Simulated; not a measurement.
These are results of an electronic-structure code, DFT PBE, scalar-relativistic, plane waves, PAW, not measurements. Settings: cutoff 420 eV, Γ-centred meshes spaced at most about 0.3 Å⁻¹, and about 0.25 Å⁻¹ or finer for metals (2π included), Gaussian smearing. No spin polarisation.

These are static total energies at zero pressure.

Two relaxed structures of PtSeS3:

A.

```
CELL_PARAMETERS angstrom
4.65180 0.00000 0.00000
0.00000 4.65180 0.00000
0.00000 0.00000 5.05374
ATOMIC_POSITIONS crystal
Pt 0.00000 0.00000 0.00184
Se 0.50000 0.50000 0.69941
S 0.50000 0.00000 0.88625
S 0.00000 0.50000 0.88625
S 0.00000 0.00000 0.47024
```

B.

```
CELL_PARAMETERS angstrom
3.88946 0.00000 0.00000
0.00000 3.88946 0.00000
0.00000 0.00000 7.88833
ATOMIC_POSITIONS crystal
Pt 0.50000 0.50000 0.69246
Se 0.00000 0.00000 0.02296
S 0.00000 0.50000 0.53116
S 0.50000 0.50000 0.99486
S 0.50000 0.00000 0.53116
```

Task: Which would you expect to be lower, and how large is the difference?

Result: A is lower, by 141 meV/atom. A has space group P4mm (No. 99), 21.9 Å³/atom and no gap on its mesh; B has space group P4mm (No. 99), 23.9 Å³/atom and no gap. Counting S atoms around Pt and Se (those within 1.25 times the shortest such distance or 1.15 times the sum of covalent radii; a plus sign parts nearer from farther groups; the shortest distance is added where it is long for a bond), A has Pt 5+1, Se 4 and B has Pt 5, Se 4 from 2.8 Å. Even the lower one lies +0.27 eV/atom against the reference forms of the elements (uncorrected), so neither is stable at this level. In A, Pt is surrounded by 5 S at 2.37–2.40 Å and 1 S at 2.69 Å; Se is surrounded by 4 S at 2.51 Å; S on a site of symmetry 2mm has 2 Pt at 2.40 Å and 2 Se at 2.51 Å; 1 more site not described. In B, around Pt lie 5 S at 2.32–2.39 Å; Se is surrounded by 4 S at 2.76 Å; around S on a site of symmetry 2mm lie 2 Pt at 2.32 Å and 4 S at 2.75 Å; 1 more site not described. Both come from invented guesses.

No dispersion correction is applied, so the spacing and binding between layers, chains or molecules are poorly described (P4mm at 23.9 Å³/atom), and this can change margins and order among such cells. Spin–orbit coupling, which can matter for Pt, is left out. Cells relaxed within their symmetry can be saddle points.
